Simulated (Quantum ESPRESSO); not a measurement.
# Grüneisen parameters and expansion of HfO2 (P2_1/c)

Wanted: mode Grüneisen parameters of HfO2 and a free-energy fit over volumes.

Program: Quantum ESPRESSO 7.5. Level of theory: DFT PBEsol, scalar-relativistic, plane waves, GBRV ultrasoft pseudopotentials. Results are calculated unless marked as measured.

### Step 1. Starting point

The structure is monoclinic, space group P2_1/c (No. 14). Conventional cell: a = 5.118 Å, b = 5.186 Å, c = 5.284 Å, α = 90.00°, β = 99.35°, γ = 90.00°. Nearest to Hf lie 7 O at 2.03 to 2.25 Å. Nearest to O lie 4 Hf at 2.14 to 2.25 Å. Nearest to O lie 3 Hf at 2.03 to 2.12 Å. Farther neighbours and most contacts between anions are not listed.

### Step 2. Probe on a coarse mesh

Before spending time, one coarse run tells the gap and the pressure of the starting cell.

The input, probe.in:

```
 &control
    calculation='scf',
    prefix='x',
    outdir='./tmp',
    pseudo_dir='./pseudo',
    tprnfor=.true.,
    tstress=.true.,
    verbosity='high',
 /
 &system
    ibrav=0,
    nat=12,
    ntyp=2,
    ecutwfc=45.0,
    ecutrho=270.0,
    occupations='smearing',
    smearing='gaussian',
    degauss=0.01,
 /
 &electrons
    conv_thr=1.0d-07,
    mixing_beta=0.7,
    electron_maxstep=100,
 /
ATOMIC_SPECIES
 Hf    178.4900  Hf.upf
 O      15.9990  O.upf
CELL_PARAMETERS angstrom
     5.118000000    0.000000000    0.000000000
     0.000000000    5.185700000    0.000000000
    -0.858663060    0.000000000    5.213867141
ATOMIC_POSITIONS crystal
 Hf     0.275500000   0.039700000   0.208000000
 Hf     0.724500000   0.539700000   0.292000000
 Hf     0.724500000   0.960300000   0.792000000
 Hf     0.275500000   0.460300000   0.708000000
 O      0.448700000   0.758100000   0.480100000
 O      0.551300000   0.258100000   0.019900000
 O      0.551300000   0.241900000   0.519900000
 O      0.448700000   0.741900000   0.980100000
 O      0.074200000   0.331600000   0.346700000
 O      0.925800000   0.831600000   0.153300000
 O      0.925800000   0.668400000   0.653300000
 O      0.074200000   0.168400000   0.846700000
K_POINTS automatic
 4 4 4 0 0 0
```

Started as:

```bash
$ OMP_NUM_THREADS=1 mpirun -n 8 pw.x -nk 8 -in probe.in > probe.out
```

The program printed:

```text
Program PWSCF v.7.5

     This program is part of the open-source Quantum ESPRESSO suite
     for quantum simulation of materials; please cite
         "P. Giannozzi et al., J. Phys.:Condens. Matter 21 395502 (2009);
         "P. Giannozzi et al., J. Phys.:Condens. Matter 29 465901 (2017);
         "P. Giannozzi et al., J. Chem. Phys. 152 154105 (2020);
     in publications or presentations arising from this work. More details at

     Message from routine setup:
     using ibrav=0 with symmetry is DISCOURAGED, use correct ibrav instead

     G-vector sticks info
     --------------------
     sticks:   dense  smooth     PW     G-vecs:    dense   smooth      PW
     Sum        2033    1361    401                69983    38075    6145

     Using Slab Decomposition

     bravais-lattice index     =            0
     lattice parameter (alat)  =       9.6716  a.u.
     unit-cell volume          =     933.8223 (a.u.)^3
     number of atoms/cell      =           12
     number of atomic types    =            2
     number of electrons       =        96.00
     number of Kohn-Sham states=           58
     kinetic-energy cutoff     =      45.0000  Ry
     charge density cutoff     =     270.0000  Ry
     scf convergence threshold =      1.0E-07
     mixing beta               =       0.7000
     number of iterations used =            8  plain     mixing
     Exchange-correlation= SLA  PW   PSX  PSC
                           (   1   4  10   8   0   0   0)

     celldm(1)=   9.671618  celldm(2)=   0.000000  celldm(3)=   0.000000
     celldm(4)=   0.000000  celldm(5)=   0.000000  celldm(6)=   0.000000

     crystal axes: (cart. coord. in units of alat)
               a(1) = (   1.000000   0.000000   0.000000 )
               a(2) = (   0.000000   1.013228   0.000000 )
               a(3) = (  -0.167773   0.000000   1.018731 )

     reciprocal axes: (cart. coord. in units 2 pi/alat)
               b(1) = (  1.000000 -0.000000  0.164688 )
               b(2) = (  0.000000  0.986945 -0.000000 )
               b(3) = (  0.000000  0.000000  0.981613 )

     PseudoPot. # 1 for Hf read from file:
     ./pseudo/Hf.upf
     Pseudo is Ultrasoft + core correction, Zval = 12.0
     Using radial grid of  921 points,  8 beta functions with:
                l(1) =   0
                l(2) =   0
                l(3) =   0
                l(4) =   1
                l(5) =   1
                l(6) =   2
                l(7) =   2
                l(8) =   3
     Q(r) pseudized with  6 coefficients,  rinner =    1.200   1.200   1.200
                                                       1.200   1.200   1.200
                                                       1.200

     PseudoPot. # 2 for O  read from file:
     ./pseudo/O.upf
     Pseudo is Ultrasoft + core correction, Zval =  6.0
     Using radial grid of  737 points,  5 beta functions with:
                l(1) =   0
                l(2) =   0
                l(3) =   1
                l(4) =   1
                l(5) =   2
     Q(r) pseudized with  8 coefficients,  rinner =    0.900   0.900   0.900
                                                       0.900   0.900

     atomic species   valence    mass     pseudopotential
     Hf               12.00   178.49000     Hf( 1.00)
     O                 6.00    15.99900     O ( 1.00)

      4 Sym. Ops., with inversion, found ( 2 have fractional translation)

                                    s                        frac. trans.

      isym =  1     identity

 cryst.   s( 1) = (     1          0          0      )
                  (     0          1          0      )
                  (     0          0          1      )

 cart.    s( 1) = (  1.0000000  0.0000000  0.0000000 )
                  (  0.0000000  1.0000000  0.0000000 )
                  (  0.0000000  0.0000000  1.0000000 )

      isym =  2     180 deg rotation - cart. axis [0,1,0]

 cryst.   s( 2) = (    -1          0          0      )    f =(  0.0000000 )
                  (     0          1          0      )       (  0.5000000 )
                  (     0          0         -1      )       ( -0.5000000 )

 cart.    s( 2) = ( -1.0000000  0.0000000 -0.0000000 )    f =(  0.0838866 )
                  (  0.0000000  1.0000000  0.0000000 )       (  0.5066139 )
                  (  0.0000000  0.0000000 -1.0000000 )       ( -0.5093657 )

      isym =  3     inversion

 cryst.   s( 3) = (    -1          0          0      )
                  (     0         -1          0      )
                  (     0          0         -1      )

 cart.    s( 3) = ( -1.0000000  0.0000000 -0.0000000 )
                  (  0.0000000 -1.0000000  0.0000000 )
                  (  0.0000000  0.0000000 -1.0000000 )

      isym =  4     inv. 180 deg rotation - cart. axis [0,1,0]

 cryst.   s( 4) = (     1          0          0      )    f =(  0.0000000 )
                  (     0         -1          0      )       (  0.5000000 )
                  (     0          0          1      )       ( -0.5000000 )

 cart.    s( 4) = (  1.0000000  0.0000000  0.0000000 )    f =(  0.0838866 )
                  (  0.0000000 -1.0000000  0.0000000 )       (  0.5066139 )
                  (  0.0000000  0.0000000  1.0000000 )       ( -0.5093657 )

   Cartesian axes

     site n.     atom                  positions (alat units)
         1        Hf     tau(   1) = (   0.2406032   0.0402251   0.2118961  )
         2        Hf     tau(   2) = (   0.6755102   0.5468391   0.2974696  )
         3        Hf     tau(   3) = (   0.5916237   0.9730027   0.8068352  )
         4        Hf     tau(   4) = (   0.1567166   0.4663888   0.7212618  )
         5        O      tau(   5) = (   0.3681521   0.7681280   0.4890929  )
         6        O      tau(   6) = (   0.5479613   0.2615141   0.0202728  )
         7        O      tau(   7) = (   0.4640747   0.2450998   0.5296384  )
         8        O      tau(   8) = (   0.2842655   0.7517137   0.9984586  )
         9        O      tau(   9) = (   0.0160330   0.3359863   0.3531942  )
        10        O      tau(  10) = (   0.9000804   0.8426003   0.1561715  )
        11        O      tau(  11) = (   0.8161938   0.6772415   0.6655372  )
        12        O      tau(  12) = (  -0.0678535   0.1706276   0.8625598  )

   Crystallographic axes

     site n.     atom                  positions (cryst. coord.)
         1        Hf     tau(   1) = (  0.2755000  0.0397000  0.2080000  )
         2        Hf     tau(   2) = (  0.7245000  0.5397000  0.2920000  )
         3        Hf     tau(   3) = (  0.7245000  0.9603000  0.7920000  )
[...]
k = 0.2500-0.4935 0.2866 (  4750 PWs)   bands (ev):

[...]
k = 0.2500-0.4935-0.4496 (  4744 PWs)   bands (ev):

[...]
k = 0.2500-0.4935-0.2042 (  4762 PWs)   bands (ev):

[...]
k =-0.5000 0.0000-0.0823 (  4766 PWs)   bands (ev):

[...]
k =-0.5000 0.0000 0.1631 (  4767 PWs)   bands (ev):

[...]
occupation numbers
[...]
k =-0.5000 0.0000-0.5732 (  4744 PWs)   bands (ev):

[...]
occupation numbers
[...]
k =-0.5000 0.2467-0.0823 (  4766 PWs)   bands (ev):

[...]
occupation numbers
[...]
k =-0.5000 0.2467 0.1631 (  4755 PWs)   bands (ev):

[...]
occupation numbers
[...]
k =-0.5000 0.2467-0.5732 (  4764 PWs)   bands (ev):

[...]
17.2928  17.2928

     occupation numbers
[...]
0.0000   0.0000

          k =-0.5000-0.4935-0.0823 (  4752 PWs)   bands (ev):

[...]
17.1489  17.1489

     occupation numbers
[...]
0.0000   0.0000

          k =-0.5000-0.4935 0.1631 (  4754 PWs)   bands (ev):

[...]
17.3021  17.3021

     occupation numbers
[...]
0.0000   0.0000

          k =-0.5000-0.4935-0.5732 (  4736 PWs)   bands (ev):

[...]
15.1739  15.1739  15.8785  15.8785  16.2821  16.2821  16.6820  16.6820
    17.5871  17.5872

     occupation numbers
     1.0000   1.0000   1.0000   1.0000   1.0000   1.0000   1.0000   1.0000
     1.0000   1.0000   1.0000   1.0000   1.0000   1.0000   1.0000   1.0000
     1.0000   1.0000   1.0000   1.0000   1.0000   1.0000   1.0000   1.0000
     1.0000   1.0000   1.0000   1.0000   1.0000   1.0000   1.0000   1.0000
     1.0000   1.0000   1.0000   1.0000   1.0000   1.0000   1.0000   1.0000
     1.0000   1.0000   1.0000   1.0000   1.0000   1.0000   1.0000   1.0000
     0.0000   0.0000   0.0000   0.0000   0.0000   0.0000   0.0000   0.0000
     0.0000   0.0000

     the Fermi energy is    12.7082 ev

!    total energy              =    -893.98245295 Ry
     estimated scf accuracy    <       0.00000001 Ry
     smearing contrib. (-TS)   =      -0.00000000 Ry
     internal energy E=F+TS    =    -893.98245295 Ry

     The total energy is F=E-TS. E is the sum of the following terms:
     one-electron contribution =    -139.03019317 Ry
     hartree contribution      =     124.33235410 Ry
     xc contribution           =    -359.51134751 Ry
     ewald contribution        =    -519.77326637 Ry

     convergence has been achieved in  10 iterations

     negative rho (up, down):  4.620E-01 0.000E+00

     Forces acting on atoms (cartesian axes, Ry/au):

     atom    1 type  1   force =     0.00693592    0.00219456    0.00014086
     atom    2 type  1   force =    -0.00693592    0.00219456   -0.00014086
     atom    3 type  1   force =    -0.00693592   -0.00219456   -0.00014086
     atom    4 type  1   force =     0.00693592   -0.00219456    0.00014086
     atom    5 type  2   force =    -0.00217722   -0.00147872   -0.00282737
     atom    6 type  2   force =     0.00217722   -0.00147872    0.00282737
     atom    7 type  2   force =     0.00217722    0.00147872    0.00282737
     atom    8 type  2   force =    -0.00217722    0.00147872   -0.00282737
     atom    9 type  2   force =    -0.01506377    0.00758598   -0.00263141
     atom   10 type  2   force =     0.01506377    0.00758598    0.00263141
     atom   11 type  2   force =     0.01506377   -0.00758598    0.00263141
     atom   12 type  2   force =    -0.01506377   -0.00758598   -0.00263141
     The non-local contrib.  to forces
     atom    1 type  1   force =     0.11168035   -0.02576842    0.06311395
     atom    2 type  1   force =    -0.11168035   -0.02576842   -0.06311395
     atom    3 type  1   force =    -0.11168035    0.02576842   -0.06311395
     atom    4 type  1   force =     0.11168035    0.02576842    0.06311395
[...]
The ionic contribution  to forces
[...]
The local contribution  to forces
[...]
The core correction contribution to forces
[...]
The Hubbard contrib.    to forces
[...]
The SCF correction term to forces
[...]
atom    5 type  2   force =    -0.00000041    0.00000427   -0.00000258
     atom    6 type  2   force =     0.00000041    0.00000427    0.00000258
     atom    7 type  2   force =     0.00000041   -0.00000427    0.00000258
     atom    8 type  2   force =    -0.00000041   -0.00000427   -0.00000258
     atom    9 type  2   force =    -0.00000953    0.00000257    0.00000711
     atom   10 type  2   force =     0.00000953    0.00000257   -0.00000711
     atom   11 type  2   force =     0.00000953   -0.00000257   -0.00000711
     atom   12 type  2   force =    -0.00000953   -0.00000257    0.00000711

     Total force =     0.037908     Total SCF correction =     0.000051

     Computing stress (Cartesian axis) and pressure

     negative rho (up, down):  4.620E-01 0.000E+00
          total   stress  (Ry/bohr**3)                   (kbar)     P=      -33.51
  -0.00022423   0.00000000  -0.00000375          -32.99        0.00       -0.55
   0.00000000  -0.00026843   0.00000000            0.00      -39.49        0.00
  -0.00000375   0.00000000  -0.00019074           -0.55        0.00      -28.06

     kinetic stress (kbar)  27193.56      0.00     22.39
                                0.00  27224.63      0.00
                               22.39      0.00  27203.64

     local   stress (kbar)   9813.80     -0.00  -4524.85
                               -0.00   9465.42     -0.00
                            -4524.85     -0.00   8126.29

     nonloc. stress (kbar)  -7768.12      0.00     -8.95
                                0.00  -7772.63      0.00
                               -8.95      0.00  -7754.13

     hartree stress (kbar)   6266.91     -0.00   1597.50
                               -0.00   6338.32     -0.00
                             1597.50     -0.00   6980.86

     exc-cor stress (kbar)  32836.66     -0.00      3.06
                               -0.00  32838.14      0.00
                                3.06      0.00  32836.24

     corecor stress (kbar) -40682.84      0.00     -3.19
                                0.00 -40685.19     -0.00
                               -3.19     -0.00 -40682.17

     ewald   stress (kbar) -27692.96     -0.00   2913.48
                               -0.00 -27448.17     -0.00
                             2913.48     -0.00 -26738.78

     hubbard stress (kbar)      0.00      0.00      0.00
                                0.00      0.00      0.00
[...]
DFT-D   stress (kbar)      0.00      0.00      0.00
[...]
XDM     stress (kbar)      0.00      0.00      0.00
[...]
dft-nl  stress (kbar)      0.00      0.00      0.00
                                0.00      0.00      0.00
                                0.00      0.00      0.00

     TS-vdW  stress (kbar)      0.00      0.00      0.00
                                0.00      0.00      0.00
                                0.00      0.00      0.00

     MDB     stress (kbar)      0.00      0.00      0.00
                                0.00      0.00      0.00
                                0.00      0.00      0.00

     3D-RISM stress (kbar)      0.00      0.00      0.00
                                0.00      0.00      0.00
                                0.00      0.00      0.00

     Writing all to output data dir ./tmp/x.save/ :
     XML data file, charge density, pseudopotentials, collected wavefunctions

   JOB DONE.
```

It took 36 s on 8 MPI ranks of Arm Neoverse V1, shared host; 4.7 min of CPU time.

A gap read on the k-mesh alone can miss the band edges.

This step gave:

```
volume per atom   : 11.53 Å³
pressure          : -3.351 GPa
gap on the k-mesh : 4.055 eV
```

Force by atom:

| atom | x (eV/Å) | y (eV/Å) | z (eV/Å) | size |
| --- | --- | --- | --- | --- |
| Hf1 | 0.178 | 0.056 | 0.004 | 0.187 |
| Hf2 | -0.178 | 0.056 | -0.004 | 0.187 |
| Hf3 | -0.178 | -0.056 | -0.004 | 0.187 |
| Hf4 | 0.178 | -0.056 | 0.004 | 0.187 |
| O5 | -0.056 | -0.038 | -0.073 | 0.099 |
| O6 | 0.056 | -0.038 | 0.073 | 0.099 |
| O7 | 0.056 | 0.038 | 0.073 | 0.099 |
| O8 | -0.056 | 0.038 | -0.073 | 0.099 |
| O9 | -0.387 | 0.195 | -0.068 | 0.439 |
| O10 | 0.387 | 0.195 | 0.068 | 0.439 |
| O11 | 0.387 | -0.195 | 0.068 | 0.439 |
| O12 | -0.387 | -0.195 | -0.068 | 0.439 |

The start is under -3.4 GPa at this level and looks like an insulator or semiconductor on this mesh.

(Continued in part 2 of 8.)

[Logs are printed without paths, hosts, clocks, repeated set-up lines and the standing remarks that a program may print on its own settings, such as how far it seeks lower states.]

[Hosts, paths, dates, database ids (printed as entryN), source tags and the programs' standing remarks are cut or masked in the printed files.]

[A step with changed settings may run another functional than the one named; its input shows which.]

[Of the runs on displaced cells, only some may be shown.]
